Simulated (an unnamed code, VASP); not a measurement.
# Nb (Nb(100) film of 3 layers) in two plane-wave programs, part 2 of 2

Aim: how closely do two programs agree when they are given the same cell, functional and k mesh? The cell is taken from a series of runs on this material, whose earlier steps may have relaxed, scaled, displaced or heated it; both programs get it as it stands.

VASP 6.6.1 and the unnamed code.

So far: The starting structure; VASP: zone-centre phonons, PBEsol.

## 3. The unnamed code: zone-centre phonons, PBEsol

Level of this step: the unnamed code beside VASP: Kohn-Sham DFT, plane waves, PBEsol (unnamed code).

The unnamed code runs on its default PAW (the set named soft_2) files.

The same cell, functional, mesh and smearing now go to the unnamed code, which takes its cutoff from its data sets.

Contents of input.yaml:

```yaml
crystal:
  lattice:
    - [3.2265774373, 0.0, 0.0]
    - [0.0, 3.2265774373, 0.0]
    - [0.0, 0.0, 30.400000264]
  atoms:
    - { symbol: Nb, position: [0.0, 0.0, 0.1874724525] }
    - { symbol: Nb, position: [0.5, 0.5, 0.2351973664] }
    - { symbol: Nb, position: [0.0, 0.0, 0.2829222803] }
  periodic: [true, true, false]
kpoints:
  mp_grid: { grid: [6, 6, 1] }
hamiltonian:
  xc: pbesol
scf:
  occupations: { method: methfessel_paxton, width: 0.2 }
output:
  eigenvalues: true
phonons:
  method: dfpt
  qmesh: [2, 2, 1]
  temperatures: { t_max: 1000, t_step: 50 }
  qpath:
    path: [[0.0, 0.0, 0.0], [0.0, 0.5, 0.0], [0.5, 0.5, 0.0], [0.0, 0.0, 0.0]]
    npoints: 10
```

Run with:

```
dft run input.yaml --threads 4 --pin off --max-ram 16384MiB --backend cpu --events-out ev --progress --plain --runs-dir out
```

Numbers of over 12 decimals in the logs are rounded to 6 here.

Output:

```text
Warning: crystal.symmetry: narrowed to the stabiliser of the run's FFT grids — unitary ops 16 → 8. A phonons.method: dfpt run fills in the rows of the dynamical matrix that it does not solve by its symmetry operations, which is exact only for operations that map its FFT grids onto themselves: filled in by any other, the frequencies could depend on the order in which like atoms are typed, or, by more than the grids' own error, on where the crystal sits among the grids' points. Excluded: 8 operations. The run can therefore solve more perturbations, solve them on more k-points, or both, and cost more. [rest of the remark cut]
Engine: dft, aarch64-unknown-linux-gnu
Pseudopotentials: kind: paw
Pseudopotential: Nb, paw, valence charge 13, recommended cutoff 420 eV (normal), Nb.paw
Functional definition: PBEsol
  exchange = pbesol_x
  correlation = pbesol_c
Crystal: 3 atoms, lattice volume = 316.488 Å³
Basis set: ecut = 420 eV, 6245 PW (Γ), exchange–correlation on 48×48×432 points (8 copies of the dense FFT grid, shifted against one another)
Bands: 24, of which v1, the nominal top of the filled ones, is band 20 counted from 1 (19 counted from 0)
Symmetry: 16 space group operations
k-points: 10 of 36 (irreducible under 8 space group operations)
Non-local potential: Nb, projectors of the file, l = 0: 3, l = 1: 2, l = 2: 2, l = 3: 1
PAW form: soft (Blöchl's): semilocal exchange-correlation on the pseudo side does not see the compensation charge
PAW frozen core: Nb, regenerated for the run's functional, and the local potential with it (the file was generated under x = pbe(κ = 0.804, μ = 0.219515), c = pbe(β = 0.066725))
PAW one-centre angular grid: Nb, 590 points (default); XC on 64 Gauss nodes
Initial density: superposition of atomic densities (neutral atoms: chi_scale 0, normalization atom), corrected by the library's trained network
Initial wavefunctions: pseudopotential atomic-orbital guess
Functional: x = pbesol(κ = 0.804, μ = 0.123457), c = pbesol(β = 0.046)
SCF iter   1: F=—  HF=-13483.115776 eV  |F-HF|=—  |Δ(HF+E_count)|=         —  Δρ=3.73e-3  dr2=1.23e-1  ethr=1.77e-3  ⟨swp⟩=11.1  Hψ=3640  notcnv=0
automatic band count: the SCF goes on with 28 bands, as 24 were too few: they end inside the smearing window of the response
preconditioner: auto → LDOS  [insulator: Δε(μ)=0.158 eV  Ē_g=4.238 eV  σ=0.200 eV  W_gap=0.62  n_scr=18 (ndim 8)  ℏωp=8.1 eV  f_vac=0.750  D(μ)=0.59/eV (n_scr^D=4)  ε∞_Penn≈4.6  β→1.0]
SCF iter   2: F=—  HF=-13483.125185 eV  |F-HF|=—  |Δ(HF+E_count)|=   9.41e-3  S|Δr|=    0.00e0  Δρ=2.91e-3  dr2=2.04e-1  ethr=3.16e-4  ⟨swp⟩=3.7  Hψ=695  notcnv=0  defer=13
SCF iter   3: F=—  HF=-13483.100513 eV  |F-HF|=—  |Δ(HF+E_count)|=   2.47e-2  S|Δr|=    0.00e0  Δρ=1.16e-3  dr2=1.75e-2  ethr=3.16e-4  ⟨swp⟩=3.1  Hψ=490  notcnv=0  defer=13
SCF iter   4: F=—  HF=-13483.099084 eV  |F-HF|=—  |Δ(HF+E_count)|=   1.43e-3  S|Δr|=    0.00e0  Δρ=5.70e-4  dr2=2.34e-3  ethr=4.48e-5  ⟨swp⟩=2.9  Hψ=444  notcnv=0  defer=11
SCF iter   5: F=—  HF=-13483.098801 eV  |F-HF|=—  |Δ(HF+E_count)|=   2.83e-4  S|Δr|=    0.00e0  Δρ=1.27e-4  dr2=1.28e-4  ethr=6.00e-6  ⟨swp⟩=3.2  Hψ=456  notcnv=0  defer=11
SCF iter   6: F=—  HF=-13483.098824 eV  |F-HF|=—  |Δ(HF+E_count)|=   2.27e-5  S|Δr|=    0.00e0  Δρ=3.38e-5  dr2=1.19e-5  ethr=3.28e-7  ⟨swp⟩=2.8  Hψ=457  notcnv=0  defer=11
SCF iter   7: F=—  HF=-13483.098822 eV  |F-HF|=—  |Δ(HF+E_count)|=   1.93e-6  S|Δr|=    0.00e0  Δρ=6.58e-6  dr2=2.00e-7  ethr=3.06e-8  ⟨swp⟩=3.3  Hψ=525  notcnv=0  defer=11
SCF iter   8: F=—  HF=-13483.098995 eV  |F-HF|=—  |Δ(HF+E_count)|=   1.73e-4  S|Δr|=    0.00e0  Δρ=1.66e-6  dr2=7.28e-9  ethr=5.14e-10  ⟨swp⟩=3.5  Hψ=599  notcnv=0  defer=2
SCF iter   9: F=—  HF=-13483.098995 eV  |F-HF|=—  |Δ(HF+E_count)|=   3.20e-8  S|Δr|=    0.00e0  Δρ=3.45e-7  dr2=3.91e-10  ethr=1.87e-11  ⟨swp⟩=3.8  Hψ=665  notcnv=0  defer=2
SCF iter  10: F=—  HF=-13483.098995 eV  |F-HF|=—  |Δ(HF+E_count)|=   2.83e-9  S|Δr|=    0.00e0  Δρ=7.41e-8  dr2=2.48e-11  ethr=1.00e-12  ⟨swp⟩=3.7  Hψ=581  notcnv=0  defer=2
SCF iter  11: F=-13483.098995 eV  HF=-13483.098995 eV  |F-HF|=4.37e-11  |Δ(HF+E_count)|=  4.33e-10  S|Δr|=    0.00e0  Δρ=2.11e-8  dr2=2.57e-12  ethr=1.00e-12  ⟨swp⟩=19.4  Hψ=2097  notcnv=0
SCF 1 converged in 11 iterations: F = -13483.098995 eV  dr2 = 2.57e-12
  greatest PAW one-centre occupation: 0.998 electrons in one spin orbital (limit 2), on the Nb atom at site 1 (counted from 0), in its partial waves of l = 0
phonons: the bands overlap, so this run is a metal and interpolates without the dipole-dipole term. If the crystal is really an insulator or semiconductor, its LO-TO splitting is missing
NSCF: frozen V_eff on 10 k-points
NSCF: frozen V_eff on 16 k-points
DFPT response loops at q = (0, 0, 0) (fractional): preconditioner auto → none (partly filled bands, converged f_vac=0.750); β = 0.50; Broyden in place of MSR1
NSCF: frozen V_eff on 32 k-points
DFPT response loops at q = (0, -0.5, 0) (fractional): mixed as the last ones told, above
NSCF: frozen V_eff on 32 k-points
DFPT response loops at q = (-0.5, -0.5, 0) (fractional): mixed as the last ones told, above
SCF converged after 11 iterations
Stability not checked: this state was not tested for a lower state beside it, because cold or Methfessel-Paxton smearing, or corrected tetrahedra, fill the levels in a way that the test cannot read (fill_not_monotonic; see scf.lower_state_search)
Free energy (F): -13483.098995 eV
Harris-Foulkes:  -13483.098995 eV  (|F-HF|=4.37e-11)
Internal energy: -13483.107789 eV  (E = F + TS)
E sigma→0 (E₀):  -13483.101193 eV
Entropy (-TS):   0.008795 eV (2.932 meV/atom)
Fermi energy:    -3.660827 eV
Step filling:    the computed levels leave a gap of 0.0108 eV = 0.1 smearing widths at the electron count; against every level under it full and every level over it empty, smearing changes F+E_penalty+E_count by -1.053 meV and its σ→0 estimate by -3.252 meV
--- Per-component energies (eV) ---
  E_band       = -1051.966966
  E_kinetic    = 1186.215410
  E_local      = -83336.851962  (includes V_loc(G=0)·N_el)
  E_nonlocal   = 369.081235
  E_hartree    = 40846.499684
  E_xc         = -521.395764
  E_vxc        = -634.798441  (∫ρ·V_xc dr)
  E_paw        = -9054.662882  (= ΣΔE_a)
  E_vpaw       = -328.612289  (= ΣTr[D̂ρ^β])
  E_aug_tail   = 0.000020  (compensation charges beyond the density's cutoff)
  E_ewald      = 37027.440344
  E_core_change = 0.566127  (= ΣΔE_core)
  E_smearing   = 0.008795  (= −TS)
  E_closure    = -0.000000  (closes the sum)
  Σ components = -13483.098995   (vs F -13483.098995, Δ=0.00e0)
--- Band table (eV; the first three rows and the last of 10) ---
  k-point 0: bands = [... 16 lower, -5.2630, -3.7198, -3.5997, -3.4142, -3.3521, -3.3521, -2.9840, -2.9840, ... 4 higher]
  k-point 1: bands = [... 16 lower, -5.0047, -4.5566, -4.4119, -3.9125, -3.2579, -2.8632, -2.4056, -2.2595, ... 4 higher]
  k-point 2: bands = [... 16 lower, -5.3135, -4.8279, -4.7652, -4.0774, -2.5885, -2.5689, -2.1429, -1.5521, ... 4 higher]
  k-point 9: bands = [... 16 lower, -5.1211, -4.8679, -4.8679, -2.0489, -2.0489, -1.5452, -0.9877, -0.1272, ... 4 higher]
  ° read free of the cell's end (the report's vacuum.weakly_bound_levels)
--- Phonons (Γ-DFPT): 6 representative perturbations + reference (Σ response iterations 30) ---
  ASR residual: 4.662e-5 → 0.000e0 eV/Å²; symmetrization residual: 1.773e-5 eV/Å²
  The last average, over the group as it would stand without the narrowing to the FFT grids, took up to 1.234e-5 eV/Å² of the zone centre's force constants
  ASR residual per site (eV/Å²): 4.66e-5 2.31e-5 2.19e-5
  Γ frequencies (cm⁻¹): 0.00 0.00 0.00 103.95 103.95 222.07 251.49 251.49 270.40
--- Phonons (arbitrary-q DFPT): 3 irreducible q on the 2×2×1 mesh ---
  q = [0.0000, 0.0000, 0.0000] (star 1, of the zone-centre solve; hermiticity 2.13e-6, symmetrization 6.90e-13, taken by the last average 7.41e-7): -0.00 0.00 0.00 103.95 103.95 222.07 251.49 251.49 270.40
  q = [0.0000, -0.5000, 0.0000] (star 2, 9 solved perturbations on 16 of 36 k-point pairs; hermiticity 7.80e-7, symmetrization 2.46e-9, taken by the last average 5.48e-7): 74.98 109.03 124.78 159.01 160.99 176.94 193.98 220.89 280.18
  q = [-0.5000, -0.5000, 0.0000] (star 1, 6 solved perturbations in 78 linear systems a pass and spin channel, the states on 16 of 36 k-point pairs; hermiticity 6.66e-7, symmetrization 4.27e-10, taken by the last average 4.97e-7): 128.08 128.08 133.54 133.54 194.25 197.85 216.86 271.44 271.44
  sum rule: each row above includes the acoustic sum rule's correction from the zone centre's row sums; it moved no ω² by more than (0.37 cm⁻¹)²
  mesh force constants: q→R imaginary residual 8.81e-18; ASR residual 4.662e-5 → 0.000e0 eV/Å²; symmetrization residual 4.147e-15 eV/Å²
  interpolated dispersion: 31 rows × 9 modes
  density of states and harmonic sums: on the 20×20×1 q-mesh, interpolated from the force constants of a 2×2×1 supercell (no non-analytic term)
  largest difference from the sums on the solved wave vectors: F 1.47e-1 eV, S 2.03e-4 and C_V 5.54e-5 eV/K
  zero-point energy: 0.093148 eV/cell   skipped modes (ω ≤ 0): 11, of them read as no rigid motion or as one in doubt: 8 (1.000e-1 modes/cell left out, lowest -18.34 cm⁻¹)   left out of the sums: 1.19e-2 of the cell's modes: C_V's classical limit lies that fraction below 3 k_B per atom; for a crystal, a wire or a layer, F and S can be off by more, and a phonons.interpolated_qmesh denser along its periods is the remedy for the sampling
```

Run time: 94 s. Hardware: 4 threads of Arm Neoverse V2, shared host; peak memory 1.1 GiB.

## 4. Differences

Known differences besides the potentials themselves: the unnamed code cuts the interaction across the vacuum, VASP repeats the sheet without a dipole correction; VASP's run holds the zone centre alone; the cutoff is 420 eV in the unnamed code and 500 eV in VASP; the unnamed code makes its cores anew for this functional, VASP keeps those of its PBE data sets. Total energies have different zeros and are not compared.

Compared:

| quantity | unnamed code | VASP | difference |
| --- | --- | --- | --- |
| optical mode 1 to 2 (cm⁻¹) | 104.0 | 103.9 | +0.08 % |
| optical mode 3 (cm⁻¹) | 222.1 | 221.5 | +0.25 % |
| optical mode 4 to 5 (cm⁻¹) | 251.5 | 252.8 | -0.50 % |
| optical mode 6 (cm⁻¹) | 270.4 | 270.6 | -0.08 % |

Modes are paired by rising frequency, not by their patterns, so a pair may set unlike modes beside each other; they are those without the splitting of longitudinal modes. Where the cell holds vacuum, a pressure given here is an average over it and none of the material.

## 5. Summary of results

```yaml
r_m_s_difference_of_the_optical_zone_centre_modes_each_program_s_sorted_by_frequency_zone_centre_phonons_pbesol: 0.77 cm⁻¹
difference_in_optical_mode_4_to_5_zone_centre_phonons_pbesol: -0.5 %
```

The r.m.s. difference of the optical zone-centre modes, each program's sorted by frequency is 0.77 cm⁻¹ (zone-centre phonons, PBEsol). Among the rows given in per cent, the largest difference of the zone-centre phonons, PBEsol pair is in optical mode 4 to 5, -0.5 %. Such differences can come from data sets, numerical settings and the points named under the comparisons, not from the functional's error against experiment.

[Lines on the potential files, build, host, timing and source positions are cut from VASP's logs without a mark.]

[Logs are printed without paths, hosts, clocks, repeated set-up lines and the standing remarks that a program may print on its own settings, such as how far it seeks lower states.]

[Hosts, paths, dates, database ids (printed as entryN), source tags and the programs' standing remarks are cut or masked in the printed files.]

[VASP runs that did not converge can be left out without a line of their own.]
